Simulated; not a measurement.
Trial structures of Cd4Se3: starts and ends

Level of theory: DFT PBE, scalar-relativistic, plane waves, PAW. All cells share a 420 eV cutoff and Γ-centred k meshes spaced about 0.3 Å⁻¹ or finer (0.25 for metals, 2π included). No spin polarisation in the final relaxations.

Each guess was relaxed in cell and atoms at zero pressure, within the symmetry of its start. All energies are static (0 K, no zero-point motion). Coordination counts Se atoms around Cd (those within 1.25 times the shortest such distance or 1.15 times the sum of covalent radii; a slash parts the counts of unlike sites).

| guess | made from | start group | V start (Å³/atom) | end group | V end (Å³/atom) | coordination at the end | gap on mesh (eV) | E over the lowest end (meV/atom) |
| --- | --- | --- | --- | --- | --- | --- | --- | --- |
| 1 | Ge3As4 type | P-43m | 27.5 | P-43m | 27.8 | Cd 3 | 0.32 | 79 |
| 2 | a cell proposed by chemical analogy | P3m1 | 28.8 | P3m1 | 29.9 | Cd 1/3/4 | 0 | 0 |
| 3 | Zr3Se4 type | Cmmm | 25.1 | ? | ? | ? | ? | ? |
| 4 | a cell proposed by chemical analogy | P-3m1 | 24.6 | P-3m1 | 25.7 | Cd 3/6 | 0 | 5 |
| 5 | W3N4 type | Pm-3m | 20.9 | Pm-3m | 26.7 | Cd 4/6 | 0 | 148 |

Guess 3 as it starts:

```
Cd Se
1.0
     4.07546   -5.53455    0.00000
     4.07546    5.53455    0.00000
     0.00000    0.00000    3.89106
Cd Se
4 3
Direct
  0.73585 0.26415 0.50000
  0.74248 0.74248 0.00000
  0.26415 0.73585 0.50000
  0.25752 0.25752 0.00000
  0.00000 0.50000 0.00000
  0.00000 0.00000 0.50000
  0.50000 0.00000 0.00000
```

Q: Predict the end of this guess and its energy over the lowest end.

A: It ends in space group Cmmm (No. 65), with a = 7.379 Å, b = 12.700 Å, c = 3.995 Å, 26.7 Å³/atom and no gap. It lies 109 meV/atom over the lowest end, above guess 1 and below guess 5. Counting Se atoms around Cd, this end has Cd 4/5 and the lowest (guess 2) has Cd 1/3/4.

```cif
data_structure
_symmetry_space_group_name_H-M 'Cmmm'
_symmetry_Int_Tables_number 65
_cell_length_a 7.3791
_cell_length_b 12.7002
_cell_length_c 3.9954
_cell_angle_alpha 90.000
_cell_angle_beta 90.000
_cell_angle_gamma 90.000
_cell_volume 374.44
loop_
_atom_site_label
_atom_site_type_symbol
_atom_site_symmetry_multiplicity
_atom_site_Wyckoff_symbol
_atom_site_fract_x
_atom_site_fract_y
_atom_site_fract_z
_atom_site_occupancy
Cd1 Cd 4 j 0.50000 0.71443 0.50000 1
Cd2 Cd 4 g 0.69534 0.00000 0.00000 1
Se1 Se 4 e 0.25000 0.25000 0.00000 1
Se2 Se 2 d 0.00000 0.00000 0.50000 1
```

Energies over the elements count from the elements' standard structures at the same level, with no fitted energy shifts.

Q: Is the lowest end bound against the elements?

A: Yes: its formation energy is −0.42 eV/atom. A negative formation energy is needed for stability but isn't enough: competing phases decide.

For metals, differences of a few meV/atom aren't resolved. Kohn–Sham gaps at this level usually fall short of measured ones. The zero gap of P3m1, P-3m1 may come from the functional, which often closes small gaps, or the cell may be a true semimetal. The reference form of Se is held partly by dispersion forces, which this level lacks. With atoms moved at random, P3m1 (by 43 meV/atom) and P-43m (by 60 meV/atom) fell into a lower structure; P-3m1 came back. Without a clear test, and held by symmetry: Cmmm and Pm-3m. A lower structure may well exist outside this small set. Some candidate types were left out of the draw beforehand, so a known form may be missing.

Cd4Se3 has two electrons per formula unit more than Cd²⁺ and Se²⁻ require, and the structures differ largely in where these go. In P-43m they probably fill a bonding combination of Cd 5s orbitals around the empty anion site, which would explain its gap. The Cmmm coordinates instead show close Cd–Cd pairs, suggesting Cd₂²⁺ units; this balances the charges formally, yet band overlap leaves no gap. In the lowest end, the Cd with a single Se neighbour hints at Cd–Cd bonding beside more ordinary Cd–Se bonding, an early sign of separation into metal and selenide.

Opening a gap therefore doesn't secure the lowest energy, nor does a high Cd coordination. P3m1 and P-3m1 are effectively level as listed, but the drop of 43 meV/atom on displacing the former favours its distorted descendant over both. The negative formation energy mainly reflects strong, polar Cd–Se bonding, which CdSe offers too. Since CdSe is the well-established compound of this system, decomposition into CdSe and Cd is the decisive test, and it remains open here.

Timing: 10 of the runs behind this (PBE cell relaxation; inputs of 7 atoms) took 12 s to 3 min of wall time each (median 49 s), on one thread of Intel Xeon 6975P-C (Granite Rapids). Launch command: `dft run input.yaml --threads 1 --pin off --max-ram 2560MiB --backend cpu --events-out ev --progress --plain --runs-dir out`. The hosts were shared with other jobs. The program was a development build.
